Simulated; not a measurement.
This log comes from an electronic-structure code, run on BaO built on the h-MgO prototype. The starting cell comes from a relaxation with PBE.

Structure:
```xyz
4
Lattice="4.5499 0.0000 0.0000 -2.2749 3.9403 0.0000 0.0000 0.0000 5.6214" Properties=species:S:1:pos:R:3 pbc="T T T"
Ba    0.0000    2.6269    1.4053
Ba    2.2749    1.3134    4.2160
O     2.2749    1.3134    1.4053
O     0.0000    2.6269    4.2160
```

What the program printed (shortened):
```
Crystal: 4 atoms, lattice volume = 100.780 Å³
Basis set: ecut = 500 eV, 2559 PW (Γ)
Bands: 20, of which v1, the nominal top of the filled ones, is band 16 counted from 1 (15 counted from 0)
Symmetry: 24 space group operations
Space group: P63/mmc (ITA 194)
k-points: 21 of 144
preconditioner: auto → Resta (q_TF=auto, 2.253 Å⁻¹)  ε∞=3.4  [insulator: Δε(μ)=2.860 eV  σ=0.020 eV  ℏωp=19.6 eV]
SCF 1 converged in 7 iterations: F = -13071.752303 eV  dr2 = 1.95e-8
relax step 1: F+E_penalty+E_count = -13071.75230274 eV  P = -0.771 GPa  Ω = 100.780 Å³
SCF 2 converged in 6 iterations: F = -13071.744644 eV  dr2 = 1.19e-7
relax step 2: F+E_penalty+E_count = -13071.74464384 eV  P = +1.564 GPa  Ω = 97.106 Å³  (rejected)
SCF 3 converged in 10 iterations: F = -13071.756034 eV  dr2 = 2.58e-13
relax step 3: F+E_penalty+E_count = -13071.75603384 eV  P = -0.026 GPa  Ω = 99.522 Å³
SCF 4 converged in 5 iterations: F = -13071.756070 eV  dr2 = 9.93e-9
relax step 4: F+E_penalty+E_count = -13071.75606987 eV  P = +0.014 GPa  Ω = 99.460 Å³
SCF 5 converged in 5 iterations: F = -13071.755907 eV  dr2 = 1.69e-11
relax step 5: F+E_penalty+E_count = -13071.75590666 eV  P = +0.016 GPa  Ω = 99.460 Å³  (SCF on a basis re-selected at this cell)
SCF converged after 5 iterations
Free energy (F): -13071.755907 eV
Fermi energy:    7.872973 eV
--- Per-component energies (eV) ---
  E_band       = -103.566026
  E_kinetic    = 692.257841
  E_local      = -1439.847040
  E_nonlocal   = 206.596585
  E_hartree    = 532.019233
  E_xc         = -464.592759
  E_vxc        = -512.376765
  E_paw        = -10822.203647
  E_vpaw       = -143.124315
  E_vtau       = 28.887099
  E_ewald      = -1776.065091
  E_core_change = 0.076950
--- Stress (GPa, compression-positive) ---
        0.034743       0.000000       0.000000
        0.000000       0.034743       0.000000
        0.000000       0.000000      -0.021568
  P = ⅓ Tr σ = 0.0160 GPa (0.160 kbar)
--- Relaxed structure (4 steps of the walk, 3 accepted, 1 SCFs on fresh bases) ---
  F+E_penalty+E_count = -13071.75590666 eV
  cell:  # Å, volume = 99.4595 Å³
    - [4.536993, 0.000000, 0.000000]
    - [-2.268496, 3.929151, 0.000000]
    - [0.000000, 0.000000, 5.579298]
  atoms:
    - { symbol: Ba, position: [0.333333, 0.666667, 0.250000] }
    - { symbol: Ba, position: [0.666667, 0.333333, 0.750000] }
    - { symbol: O, position: [0.666667, 0.333333, 0.250000] }
    - { symbol: O, position: [0.333333, 0.666667, 0.750000] }
```

Q: Reconstruct the input.

A:
```yaml
crystal:
  # lattice and atoms as above
kpoints:
  mp_grid: { grid: [6, 6, 4] }
hamiltonian:
  xc: r2scan
scf:
  occupations: { method: fermi_dirac, width: 0.02 }
relax:
  f_tol: 0.005
  cell: {}
```
The term E_vtau belongs to a meta-GGA, which reads the kinetic-energy density. The relax steps with a changing cell volume need the relax block with cell. Close relatives of this functional can't be ruled out from these lines alone. This is the file that was run; thresholds and some counts can't be read off the log exactly.

Run as `dft run input.yaml --threads 2 --pin off --max-ram 2211MiB --backend cpu --events-out ev --progress --plain --runs-dir out`.

The cell comes from a prototype generator: it can be a known phase or a hypothetical one. Spin polarisation is off.

Wall times with 4 atoms in the input: PBE band structure, 13 s; PBE relaxation, 35 s; r2SCAN relaxation, 53 s. They ran on 2 threads (processor not recorded). Each time covers all that its run computed. The program was a development build.
